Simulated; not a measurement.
Structure optimisation: palladium, simple cubic

Level of theory: DFT, PBEsol, plane waves (420 eV) with PAW, scalar-relativistic. The PAW files were generated under PBE, with cores re-solved for the functional.

k-point mesh 11×11×11, Fermi-Dirac smearing 0.05 eV, starting moments 0.50, -0.50 μB. Cell and atoms relax.

Starting structure:

```yaml
crystal:
  lattice:
    - [0.0, 2.5140960172, 2.5140960172]
    - [2.5140960172, 0.0, 2.5140960172]
    - [2.5140960172, 2.5140960172, 0.0]
  atoms:
    - { symbol: Pd, position: [0.0, 0.0, 0.0], spin: 0.5 }
    - { symbol: Pd, position: [0.5, 0.5, 0.5], spin: -0.5 }
hamiltonian:
  xc: pbesol
  pseudopotentials:
    kind: paw
    paw:
      Pd: "pseudopotentials/Pd.paw"
basis:
  ecutwfc: 420
  fft_grid_basis: typed
kpoints:
  mp_grid: { grid: [11, 11, 11], shift: [0, 0, 0] }
magnetization:
  spin_polarized: true
scf:
  occupations: { method: fermi_dirac, width: 0.05 }
relax:
  max_steps: 60
  f_tol: 0.01
  cell: {}
output:
  write_density: true
  write_potential: true
  elf: true
  volumetric_format: npy
```

What cell does the relaxation end in?

Pm-3m with a = 2.564 Å; 16.86 Å³ per atom against 15.89 at the start (6.1 %).

How much energy does the relaxation gain?

29.6 meV per atom.

Which magnetic state does it end in?

non-magnetic.

Timing: the PBEsol relaxation behind this (2 atoms in its input) took 5.4 s on 2 threads of Arm Neoverse V2. The host was shared with other jobs. The program was a development build.
